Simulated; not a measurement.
## NaFeO2-type KBiS2

Computed with an electronic-structure code (plane waves, PAW, 420 eV cutoff): PBEsol, scalar-relativistic, no spin polarisation, Γ-centred 10×10×10 mesh, 0.05 eV Gaussian smearing. The datasets are the program's generated set soft_2.

```yaml
crystal:
  lattice:
    - [2.04459, 1.18044, 7.33824]
    - [-2.04459, 1.18044, 7.33824]
    - [0.00000, -2.36089, 7.33824]
  atoms:
    - { symbol: K, position: [0.50000, 0.50000, 0.50000] }
    - { symbol: Bi, position: [0.00000, 0.00000, 0.00000] }
    - { symbol: S, position: [0.26217, 0.26217, 0.26217] }
    - { symbol: S, position: [0.73783, 0.73783, 0.73783] }
```

The start was a prototype's sites filled with these elements; the Crystallography Open Database holds the compound in this structure.

The cell has space group R-3m (read at 0.01 Å). In it the stress is 0.01, 0.01, 0.00, 0.00, 0.00, 0.00 GPa and the largest force component 0.001 eV/Å. Each change below starts from this cell, without further relaxation. Stress is in GPa, positive in compression, in the order xx, yy, zz, yz, xz, xy; energies are counted from the cell above.

Task: What happens when atom 4 (S) is moved by 0.05 Å along y?

Result: The energy changes by 4.3 meV per cell, and the force on it along the shift is -0.175 eV/Å (−F/u = 3.49 eV/Å²). Stress: -0.20, 0.25, 0.03, -0.47, 0.00, 0.00. The gap on the mesh goes from 1.41 eV to 1.39 eV.
```tsv
atom	Fx (eV/Å)	Fy	Fz
K1	0.000	0.032	0.003
Bi2	0.000	0.046	-0.008
S3	0.000	0.097	-0.002
S4	0.000	-0.175	0.008
```
In a harmonic crystal the energy would rise by −½F·u = ½ × 3.49 × 0.05² eV = 4.4 meV, which matches.

Task: A single strain component, atoms carried along, gave the stress 0.05, 0.02, 0.04, 0.02, -0.93, -0.43. Which component, and about how large?

Result: An engineering strain of 2 % in xz; the energy changes by 6.2 meV per cell.

Semilocal functionals underestimate band gaps, commonly by a third or more. Spin–orbit coupling, which matters for such heavy elements, is left out.

Cost: 3 timed runs behind this (PBEsol single point; inputs of 4 atoms) took 28 to 37 s of wall time each, on 4 threads of Arm Neoverse N1. Launch command: `dft run input.yaml --threads 4 --pin off --max-ram 4096MiB --backend cpu --events-out ev --progress --plain --runs-dir out`. The hosts were shared, and the program was a development build.
